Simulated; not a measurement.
Two states of YCo$_{3}$B$_{2}$

```
CELL_PARAMETERS angstrom
3.04013 0.00000 0.00000
-0.08899 4.95009 0.00000
0.00000 0.00000 19.91855
ATOMIC_POSITIONS crystal
Y 0.91207 0.57068 0.57132
B 0.06703 0.10591 0.50256
B 0.97284 0.53185 0.42674
Co 0.49883 0.11370 0.57326
Co 0.42487 0.37852 0.46004
Co 0.52063 0.81579 0.46324
```

Single point with PBE, dipole correction along c. Cutoff 420 eV, PAW datasets, 6×4×1 (shifted by 0.5, 0.5, 0 steps) k mesh, fermi-dirac filling (width 0.1 eV).

State A: Co4 up, Co6 up (collinear spin). State B: Co4 up, Co6 down (collinear spin).

Question: Compare the two self-consistent states.

Answer: State A is lower by 2.1 meV an atom at zero smearing. So small a gap isn't resolved on this mesh where a state is a metal.

```tsv
state	free energy (meV/atom)	largest moment in a small sphere (μB)	net moment (μB/cell)	gap on mesh (eV)	pressure (GPa)	largest force (eV/Å)
A	0.0	0.69	1.31	metal	0.0	4.12
B	1.8	0.72	0.02	metal	0.0	4.11
```

Origin: a slab in vacuum, so it need not be a known compound. Caveats: the exchange-correlation potential is rough where the density is thin; the k mesh is coarse if the cell is a metal; atoms or cell far from equilibrium; stress is the mean over slab and vacuum.

Of two timed runs behind this (inputs of 6 atoms), the shorter needed 3.7 min of wall time and the longer 3.8 min, on one thread (processor not recorded). The program was a development build.
